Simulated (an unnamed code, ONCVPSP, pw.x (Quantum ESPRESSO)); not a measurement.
# What a changed setting does to a pw.x run (diamond Si)

Potential: optimised norm-conserving Vanderbilt (ONCV), ONCVPSP 4.0.1.1 (patched build), PBE; core [Ne], reference 3s1 3p3; waves: 3s: rc 1.70 bohr, ncon 3, nbas 6, qcut 4 1/bohr, 2 projectors, debl 2.7 Ha; 3p: rc 3.26 bohr, ncon 5, nbas 9, qcut 4.4 1/bohr, 2 projectors, debl 0.9 Ha; d scattering state at 0.1 Ha: rc 2.05 bohr, ncon 3, nbas 7, qcut 5.1 1/bohr, 3 projectors, debl 1.4 Ha; local part: polynomial inside 1.25 bohr (lpopt 5, dvloc0 -1 Ha); core correction: Teter function fitted to the true core (icmod 2), fcfact 0.2.

The reference run (k-mesh 8³, cutoffs 55/220 Ry, Fermi–Dirac 0.01 Ry, mixing_beta 0.4, conv_thr 1e-9, no spin) gives -0.29 GPa at 20.463 Å³/atom, where all-electron LAPW gives -0.05 GPa. This run, with its own iteration cap, changes smearing to mv.

```
&control
  calculation='scf', prefix='x', pseudo_dir='./', outdir='./tmp', tstress=.true., disk_io='none'
/
&system
  ibrav=0, nat=2, ntyp=1, ecutwfc=55, ecutrho=220, nbnd=11,
  occupations='smearing', smearing='mv', degauss=0.01
/
&electrons
  conv_thr=1e-09, mixing_beta=0.4, electron_maxstep=70
/
ATOMIC_SPECIES
Si 1.0 Si.UPF
CELL_PARAMETERS angstrom
  0.00000000 2.73520428 2.73520428
  2.73520428 0.00000000 2.73520428
  2.73520428 2.73520428 0.00000000
ATOMIC_POSITIONS crystal
Si 0.0000 0.0000 0.0000
Si 0.2500 0.2500 0.2500
K_POINTS automatic
8 8 8 0 0 0
```

```bash
pw.x < Si.scf.in > Si.scf.out
```

Q: How does the run end?

A: It converges in 7 iterations; the free energy moves by +0.5 meV/atom and the pressure by +0.02 GPa. The result is that of the reference run. This scheme is built to cancel the term in the square of the width that Fermi–Dirac smearing leaves in the F of a metal.

```
Message from routine setup:
     using ibrav=0 with symmetry is DISCOURAGED, use correct ibrav instead
     lattice parameter (alat)  =       7.3098  a.u.
     unit-cell volume          =     276.1823 (a.u.)^3
     number of electrons       =         8.00
     number of Kohn-Sham states=           11
     kinetic-energy cutoff     =      55.0000  Ry
     charge density cutoff     =     220.0000  Ry
     scf convergence threshold =      1.0E-09
     Exchange-correlation= PBE
     number of k points=    29  Marzari-Vanderbilt smearing, width (Ry)=  0.0100
     iteration #  1     ecut=    55.00 Ry     beta= 0.40
     total energy              =     -18.13021069 Ry
     estimated scf accuracy    <       0.10461384 Ry
     iteration #  2     ecut=    55.00 Ry     beta= 0.40
     total energy              =     -18.12380410 Ry
     estimated scf accuracy    <       0.02610790 Ry
     iteration #  3     ecut=    55.00 Ry     beta= 0.40
     total energy              =     -18.12580169 Ry
     estimated scf accuracy    <       0.00020731 Ry
     iteration #  4     ecut=    55.00 Ry     beta= 0.40
     total energy              =     -18.12584966 Ry
     estimated scf accuracy    <       0.00001032 Ry
     iteration #  5     ecut=    55.00 Ry     beta= 0.40
     total energy              =     -18.12584983 Ry
     estimated scf accuracy    <       0.00000047 Ry
     iteration #  6     ecut=    55.00 Ry     beta= 0.40
     total energy              =     -18.12585018 Ry
     estimated scf accuracy    <       0.00000003 Ry
     iteration #  7     ecut=    55.00 Ry     beta= 0.40
     the Fermi energy is     6.3810 ev
!    total energy              =     -18.12585025 Ry
     estimated scf accuracy    <          2.8E-10 Ry
     smearing contrib. (-TS)   =       0.00000031 Ry
     The total energy is F=E-TS. E is the sum of the following terms:
     one-electron contribution =       4.80648654 Ry
     hartree contribution      =       1.12284592 Ry
     xc contribution           =      -7.38032892 Ry
     ewald contribution        =     -16.67485410 Ry
     convergence has been achieved in   7 iterations
          total   stress  (Ry/bohr**3)                   (kbar)     P=       -2.66
     Message from routine punch:
     Nothing written, as per user request (disk_io='none')
```

The run took about 15 s on one core of a shared host (Neoverse-N1, 64 threads, 124 GiB, load 55).

Quantum ESPRESSO was version 7.5.
